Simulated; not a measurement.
## Formation energy of Cu₂O (CdCl2 type)

```
O Cu
1.0
     1.37568   -0.79425    4.59640
     0.00000    1.58850    4.59640
    -1.37568   -0.79425    4.59640
O Cu
1 2
Direct
  0.00000 0.00000 0.00000
  0.23692 0.23692 0.23692
  0.76308 0.76308 0.76308
```

The cell comes from a relaxation on PAW files under the same functional, begun from a prototype that needn't be the stable phase.

Computed with an electronic-structure code; functional PBEsol, scalar-relativistic. Settings: a Γ-centred 15×15×15 k mesh, Fermi–Dirac smearing of 0.05 eV, no spin polarisation. Methods: LAPW: all electrons, basis error target 0.5 meV/atom; PAW: frozen-core files, cutoff 420 eV; crystal datasets: all electrons, by PAW datasets that the program makes for each cell.

The elements are taken as Cu fcc, O O2 gas, each relaxed on PAW files under the same functional and computed by the same method as the compound; zero-point and thermal terms are left out.

The PAW files were made under PBE.

(1) What is the formation energy by LAPW, and how far do the other methods lie from it?

(2) Give the LAPW value for one formula unit in kJ/mol.

(3) What Bader charges does the PAW density give?

Results:

(1) -0.170 eV/atom; PAW +0.3 meV/atom; crystal datasets 0.0 meV/atom. The compound is bound against these elements; other compounds of the system weren't compared.

(2) -0.170 eV/atom × 3 atoms × 96.485 kJ/(mol·eV) = -49.2 kJ/mol, at zero temperature and without zero-point motion.

(3) O1 -1.03 e, Cu2 +0.51 e.

Timing: 3 timed runs behind this (inputs of 3 atoms) took 29 s to 2.1 min of wall time each, on one thread of Intel Xeon Platinum 8488C (Sapphire Rapids). Launch command: `dft run input.yaml --threads 1 --pin off --max-ram 3072MiB --backend cpu --events-out ev --progress --plain --runs-dir out`. The hosts were shared, and the program was a development build.
